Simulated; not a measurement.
Method: DFT PBE, scalar-relativistic, plane waves, PAW. All cells share a 420 eV cutoff and Γ-centred k meshes spaced at most about 0.3 Å⁻¹ (about 0.25 or finer for metals, 2π included). No spin polarisation in the final relaxations.

All energies are static (0 K, no zero-point motion).

Two forms of Lu₅F were relaxed alike.

1.

```
CELL_PARAMETERS angstrom
6.22695 0.00000 0.00000
-3.11348 5.39270 0.00000
0.00000 0.00000 5.88181
ATOMIC_POSITIONS crystal
Lu 0.00000 0.50000 0.50000
Lu 0.33333 0.66667 0.00000
Lu 0.66667 0.33333 0.00000
Lu 0.50000 0.00000 0.50000
Lu 0.50000 0.50000 0.50000
F 0.00000 0.00000 0.00000
```

2.

```
CELL_PARAMETERS angstrom
-3.91788 3.91788 2.97681
3.91788 -3.91788 2.97681
3.91788 3.91788 -2.97681
ATOMIC_POSITIONS crystal
Lu 0.21360 0.21360 0.42720
Lu 0.78640 0.78640 0.57280
Lu 0.21360 0.78640 0.00000
Lu 0.78640 0.21360 0.00000
Lu 0.50000 0.50000 0.00000
F 0.00000 0.00000 0.00000
```

Problem. Which form is favoured at zero pressure, and by what margin per atom?

Solution. Cell 2 is lower, by 0.46 eV/atom. Cell 1 has space group P6/mmm (No. 191), 32.9 Å³/atom and no gap on its mesh; cell 2 has space group I4/mmm (No. 139), 30.5 Å³/atom and no gap. Counting Lu atoms around F (those within 1.25 times the shortest such distance or 1.15 times the sum of covalent radii, 1.27 where that leaves under three; a plus sign parts nearer from farther groups; the shortest distance is added where it exceeds 1.18 times the sum of covalent radii), cell 1 has F 6+12 from 3.6 Å and cell 2 has F 4. The denser one is the lower, and pressure would at first widen the difference. Both come from invented guesses. A third cell relaxed alike, in P-62m, lies 109 meV/atom below the lower of the two.

A magnetic state wasn't ruled out in cells without spin, among them P6/mmm. Cells relaxed within their symmetry can be saddle points.

Time and hardware: 3 of the runs behind this (PBE cell relaxation; inputs of 6 atoms) took 3.4 to 9.3 min of wall time each, on one thread of Arm Neoverse N1. Launch command: `dft run input.yaml --threads 1 --pin off --max-ram 2560MiB --backend cpu --events-out ev --progress --plain --runs-dir out`. The hosts were shared, so the times are rough. The program was a development build.
